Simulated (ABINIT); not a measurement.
Input of an ABINIT 10.8.3 (patched build) run:

File run.abi:

```
# Pseudopotentials
pp_dirpath "./"
pseudos "Tb.GGA_PBE-JTH.xml, N.GGA_PBE-JTH.xml"

# Structure
acell 3*1.0
rprim
     0.0000000000     5.1267192239     5.1267192239
     5.1267192239     0.0000000000     5.1267192239
     5.1267192239     5.1267192239     0.0000000000
ntypat 2
znucl 65 7
natom 2
typat 1 2
xred
     0.0000000000     0.0000000000     0.0000000000
     0.2500000000     0.2500000000     0.2500000000

# Plane-wave basis
ecut 26.0
pawecutdg 48.0
pawxcdev 0

# k points
kptopt 1
ngkpt 6 6 6
nshiftk 1
shiftk 0.0 0.0 0.0

# Exchange and correlation
ixc 11

# Bands and occupations
nband 21
occopt 7
tsmear 0.05 eV

# Spin
nsppol 2
spinat
     0.0000000000     0.0000000000     6.0000000000
     0.0000000000     0.0000000000     0.0000000000

# DFT+U
usepawu 1
lpawu 3 -1
upawu 4.0 0.0 eV
jpawu 0.0 0.0 eV

# SCF cycle
nstep 100
tolvrs 1.0e-9

# Output
iomode 3
prtwf 0
prtden 0
prteig 0
prtebands 0
enunit 2
```

Potentials or basis: JTH PAW PBE v2.0.

The run is started by

```bash
$ abinit run.abi > log 2>&1
```

(1) Predict the band gap on the k mesh.

(2) Estimate the net moment.

(3) Estimate the site moments.

Results:

(1) 1.73 eV, indirect (least direct gap 2.03 eV).

(2) 6.00 μB per cell.

(3) Tb +6.02; N -0.04 μB.

Caveat: the magnetic or orbital state may not be the lowest; spin-orbit coupling is left out, which moves the levels of the heavy elements.

Run time: the PBE+U single point behind this (2 atoms in its input) needed 67 s (wall time) on one thread of AMD EPYC 9R45 (Zen 5). The host was shared, so the time is rough.
